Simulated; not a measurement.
All numbers below come from DFT PBE, scalar-relativistic, plane waves, PAW. Settings: cutoff 420 eV, Γ-centred meshes spaced at most about 0.3 Å⁻¹, and about 0.25 Å⁻¹ or finer for metals (2π included), Gaussian smearing. No spin polarisation.

Temperature and zero-point effects are left out.

Two forms of SbS3 were relaxed alike.

A.

```xyz
4
Lattice="3.7600 0.0000 0.0000 0.0000 3.7600 0.0000 0.0000 0.0000 8.5025" Properties=species:S:1:pos:R:3 pbc="T T T"
Sb    1.8800    1.8800    4.2513
S     0.0000    0.0000    7.5454
S     0.0000    0.0000    0.9571
S     0.0000    0.0000    4.2513
```

B.

```xyz
4
Lattice="0.0000 3.3418 3.3418 3.3418 0.0000 3.3418 3.3418 3.3418 0.0000" Properties=species:S:1:pos:R:3 pbc="T T T"
Sb    0.0000    0.0000    0.0000
S     1.6709    1.6709    1.6709
S     5.0126    5.0126    5.0126
S     3.3418    3.3418    3.3418
```

Task: Which is lower in energy, and by how much?

Result: A is lower, by 241 meV/atom. A has space group P4/mmm (No. 123), 30.1 Å³/atom and no gap on its mesh; B has the BiF3 (D0_3) type, space group Fm-3m (No. 225), 18.7 Å³/atom and no gap. Counting S atoms around Sb (those within 1.25 times the shortest such distance or 1.15 times the sum of covalent radii, 1.27 where that leaves under three; a plus sign parts nearer from farther groups; the shortest distance is added where it exceeds 1.18 times the sum of covalent radii), A has Sb 4 and B has Sb 8+6 from 2.9 Å. A holds S–S pairs (shortest 1.91 Å); in B the shortest S–S distance is 2.89 Å. Even the lower one lies +0.33 eV/atom against the reference forms of the elements (uncorrected), so neither is stable at this level. Both come from invented guesses. The lowest form computed isn't among them: it has space group Im-3m (No. 229), 20.9 Å³/atom and lies 58 meV/atom below the best shown.

Weakly bound directions are ill-defined at this level, which has no dispersion term (P4/mmm), and this can change margins and order among such cells. Spin–orbit coupling, which can matter for Sb, is left out. In P4/mmm, Fm-3m an odd number of electrons in the primitive cell allows no gap without spin; a larger cell or a magnetic state could open one. Cells relaxed within their symmetry can be saddle points. Some candidate types were left out of the draw beforehand, so a known form may be missing.
